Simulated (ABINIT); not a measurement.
Runs of ABINIT 10.8.3 (patched build) on TbN. It takes space group Fm-3m (No. 225, cubic). Conventional cell: a = 4.933 Å, b = 4.933 Å, c = 4.933 Å, α = 90.00°, β = 90.00°, γ = 90.00°. Tb (site symmetry m-3m) has 6 N at 2.47 Å as nearest neighbours. N (site symmetry m-3m) is surrounded by 6 Tb at 2.47 Å. The cell comes from a database or a generator and needn't be the stable form of this composition.

```tsv
level	potentials or basis	U	gap on the mesh (eV)	moment (μB)
LDA+U	JTH PAW LDA v2.0	Tb f U = 8 eV	none	6.00
PBEsol+U	JTH PAW PBE v2.0	Tb f U = 8 eV	none	(a)
LDA+U	JTH PAW LDA v2.0	Tb f U = 6 eV	none	6.00
LDA+U	JTH PAW LDA v2.0	Tb f U = 3 eV	none	1.29
LDA+U	JTH PAW LDA v2.0	Tb f U = 1 eV	none	0.05
```

Alike in all rows: task single point; spin collinear, ferromagnetic start; cell as given; k mesh 7 × 7 × 7; cutoff (eV) 680; smearing gaussian 0.05 eV.

Problem. Fill in the values left out.

Solution. (a) 6.28.

Caveats: the magnetic or orbital state may not be the lowest; spin-orbit coupling is left out, which moves the levels of the heavy elements; the moment fell far below its start of 6 μB, so a state of higher moment may lie lower in energy (some runs).

A k mesh can miss the band edges, and the runs leave out spin-orbit coupling on Tb.

A gap of «none» marks a metal or a gap under the smearing width.

Runs at the PBE level aren't shown here.

Wall times with 2 atoms in the input: LDA+U single point (4 runs), 60 s to 1.7 min each; PBEsol+U single point, 2.2 min. They ran on one thread of Arm Neoverse V2. Launch command: `abinit run.abi > log 2>&1`. Each time covers all that its run computed. The hosts were shared with other jobs.
